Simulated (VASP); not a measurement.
Moving the choice of potentials or basis in CsRe

The structure is cubic, space group F-43m (No. 216). The conventional cell has a = 6.845 Å, b = 6.845 Å, c = 6.845 Å, α = 90.00°, β = 90.00°, γ = 90.00°. Cs (site symmetry -43m) has 4 Re at 2.96 Å as nearest neighbours. Re (site symmetry -43m) is surrounded by 4 Cs at 2.96 Å.

The cell comes from a database or a generator and needn't be the stable form of this composition.

Kept alike: task band structure; functional PBE; k mesh 7 × 7 × 7; occupations fermi-dirac, width 0.05 eV; no spin polarisation. Program: VASP, cutoff 600 eV. The mesh is that of the run's cell of 2 atoms. No spin-orbit coupling.

```csv
choice of potentials or basis,pressure (GPa)
"Cs_sv, Re",-0.80
"Cs_sv, Re_pv",-0.72
"Cs_sv_GW, Re_sv_GW",-1.63
```

Pressure is positive in compression; the values hold the error of the finite cutoff, so their zero can differ a little from the energy's minimum. For a metal such a mesh leaves the last digits unconverged.

Problem. What does the choice of potentials or basis change here?

Solution. The pressure runs from -1.63 (Cs_sv_GW, Re_sv_GW) to -0.72 GPa (Cs_sv, Re_pv).

Timing: 3 timed runs behind this (PBE band structure; inputs of 2 atoms) took 3.6 to 6 min of wall time each, on one MPI rank of Intel Xeon Platinum 8488C (Sapphire Rapids). Launch command: `mpirun -np 1 vasp_std > vasp.out`. The hosts were shared with other jobs.
